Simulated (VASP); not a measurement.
## H2Se: single point with PBE

Slab: H2Se, a slab with vacuum.

```
CELL_PARAMETERS angstrom
-4.16702 0.00000 0.00000
-2.13428 3.72188 0.00000
0.00000 0.00000 -20.07721
ATOMIC_POSITIONS crystal
H 0.82282 0.74420 0.95775
H 0.56822 0.02356 0.75745
H 0.95270 0.06737 0.58635
H 0.85044 0.90628 0.86920
H 0.56086 0.53596 0.72419
H 0.64684 0.18693 0.52772
Se 0.68786 0.78898 0.84392
Se 0.37036 0.40630 0.68004
Se 0.92676 0.08991 0.49526
```

The cell was built by a generator and needn't be a form met in nature.

| Quantity | Value |
| --- | --- |
| Program | VASP 6.6.1 |
| Task | single point |
| Functional | PBE |
| Potentials or basis | VASP PAW PBE potentials, release 64 (H, Se) |
| Cutoff | 520 eV |
| k mesh | 4 × 4 × 1 |
| Occupations | fermi-dirac, width 0.05 eV |
| Spin | no spin polarisation |
| Dipole correction | no |
| Further INCAR settings | ALGO = Normal; EDIFF = 1e-06; NBANDS = 22 |

```yaml
Largest_force: 16.055 eV/Å
Band_gap_on_the_k_mesh: none (metal or under the smearing width)
```

Forces in eV/Å, atoms in the order of the input:
```
H     0.742   0.031   1.402
H     0.091   0.937   0.233
H    -0.580  -0.131   2.162
H   -13.383   6.430  -6.109
H    -0.272   0.202   0.053
H     9.112   3.496  -4.559
Se   12.607  -6.258   5.714
Se    0.076  -1.409  -1.151
Se   -8.393  -3.299   2.254
```

Levels at points of the mesh, in eV from the Fermi level:
| k point | band 9 | band 10 | band 11 | band 12 | band 13 | band 14 | band 15 | band 16 |
| --- | --- | --- | --- | --- | --- | --- | --- | --- |
| (0.00, 0.00, 0.00) | -1.67 | -0.27 | -0.01 | 0.10 | 0.16 | 2.37 | 3.76 | 4.64 |
| (0.50, 0.00, 0.00) | -1.81 | -1.47 | -0.95 | -0.36 | 0.14 | 2.42 | 3.86 | 4.94 |
| (0.00, 0.50, 0.00) | -1.91 | -1.30 | -1.26 | -0.49 | 0.02 | 2.54 | 3.69 | 4.65 |
| (0.50, 0.50, 0.00) | -1.66 | -0.90 | -0.71 | -0.32 | 0.08 | 2.45 | 3.80 | 4.43 |

It took 93 s on 1 thread of AMD EPYC 9R45 96-Core Processor (Zen 5) (shared host), peak memory 0.35 GiB.

Caveat: the k mesh is coarse (spacing up to 0.43 Å⁻¹), so the values aren't converged.
